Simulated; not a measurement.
Energy, volume and coordination in ZrNb2N4

Computed with DFT PBE, scalar-relativistic, plane waves, PAW. All cells share a 420 eV cutoff and Γ-centred k meshes spaced at most about 0.3 Å⁻¹ (about 0.25 or finer for metals, 2π included). No spin polarisation.

Temperature and zero-point effects are left out. Rows are sorted by volume; energies count from the lowest form computed. Coordination counts N atoms around Nb and Zr (those within 1.25 times the shortest such distance or 1.15 times the sum of covalent radii, 1.27 where that leaves under three; a plus sign parts nearer from farther groups).

| row | form | source | atoms | coordination | V (Å³/atom) | gap on mesh (eV) | ΔE (meV/atom) |
| --- | --- | --- | --- | --- | --- | --- | --- |
| 1 | Cmmm | invented | 7 | Zr 6, Nb 6 | 12.1 | 0 | ? |
| 2 | P2/m | invented | 7 | Zr 6, Nb 6 | 12.3 | 0 | 0 |
| 3 | Cmmm | invented | 7 | Zr 8, Nb 5 | 12.4 | 0 | 144 |
| 4 | C2/m | invented | 7 | Zr 6, Nb 3+3 | 12.4 | 0 | 76 |
| 5 | Pmm2 | invented | 7 | Zr 5, Nb 5 | 14.3 | 0 | 113 |

The cell of row 1:

```cif
data_structure
_symmetry_space_group_name_H-M 'P 1'
_symmetry_Int_Tables_number 1
_cell_length_a 5.2919
_cell_length_b 5.2919
_cell_length_c 3.1778
_cell_angle_alpha 90.000
_cell_angle_beta 90.000
_cell_angle_gamma 108.062
_cell_volume 84.60
loop_
_atom_site_label
_atom_site_type_symbol
_atom_site_fract_x
_atom_site_fract_y
_atom_site_fract_z
_atom_site_occupancy
Zr1 Zr 0.00000 0.00000 0.00000 1
Nb1 Nb 0.50000 0.00000 0.50000 1
Nb2 Nb 0.00000 0.50000 0.50000 1
N1 N 0.23846 0.23846 0.50000 1
N2 N 0.76154 0.76154 0.50000 1
N3 N 0.74571 0.25429 0.00000 1
N4 N 0.25429 0.74571 0.00000 1
```

Task: How far above the lowest form does the open row lie?

Result: 113 meV/atom, which puts it level, within the accuracy, with row 5 and below row 3. Counting N atoms around Nb and Zr, row 1 and the lowest form (row 2) both have Zr 6, Nb 6.

An observed structure of this formula, if there is one, may be missing.

The k mesh leaves some 4 meV/atom of noise in the energy of each metallic cell. Cells relaxed within their symmetry can be saddle points. Some candidate types were left out of the draw beforehand, so a known form may be missing.
